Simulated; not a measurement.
# How the vibrations of Ga2SbN change with volume

Method: DFT PBE, scalar-relativistic, plane waves, PAW. Plane waves to 420 eV; Γ-centred k mesh 12×12×12; Fermi-Dirac smearing of 0.15 eV. No spin polarisation. Phonons by linear response, acoustic sum rule imposed.

The cell, relaxed at this level:
```
Ga Sb N
1.0
     1.85077    1.06854    6.70971
    -1.85077    1.06854    6.70971
     0.00000   -2.13708    6.70971
Ga Sb N
2 1 1
Direct
  0.02703 0.02703 0.02703
  0.47992 0.47992 0.47992
  0.61903 0.61903 0.61903
  0.12402 0.12402 0.12402
```

The cell was built by swapping an element in a database structure (itself possibly hypothetical) and relaxing; it need not be the stable form of this composition. In a metal, frequencies depend on the k mesh and the smearing, soft modes most.

Cells at 0.98 and 1.02 times the equilibrium volume were relaxed in shape and atoms as far as symmetry leaves them free; γ = −d ln ν / d ln V, modes matched by rank.

Q: Give the optical frequencies at Γ (cm⁻¹) at the three volumes and the mode Grüneisen parameters.

A:
| 0.98 V | V | 1.02 V | γ | degeneracy |
| --- | --- | --- | --- | --- |
| 57 | 60 | 62 | -2.07 | 2 |
| 170 | 167 | 164 | 0.89 | 1 |
| 178 | 179 | 178 | -0.10 | 2 |
| 201 | 201 | 200 | 0.10 | 1 |
| 299 | 281 | 265 | 2.98 | 2 |
| 511 | 511 | 508 | 0.10 | 1 |

Q: What pressures hold the two strained cells, and what bulk modulus follows?

A: 1.07 GPa at 0.98 V and -1.04 GPa at 1.02 V, so B = −dP/d ln V ≈ 53 GPa.

Wall times, where recorded: PBE cell relaxation (4 atoms), 81 s; PBE fixed-volume relaxation (2 runs, 4 atoms), 91 s to 2 min each; PBE phonon run (3 runs), 10 to 12 min each. They ran on 2 threads of Intel Xeon 6975P-C (Granite Rapids). Each time covers all that its run computed. The hosts were shared, so the times are rough. The program was a development build.
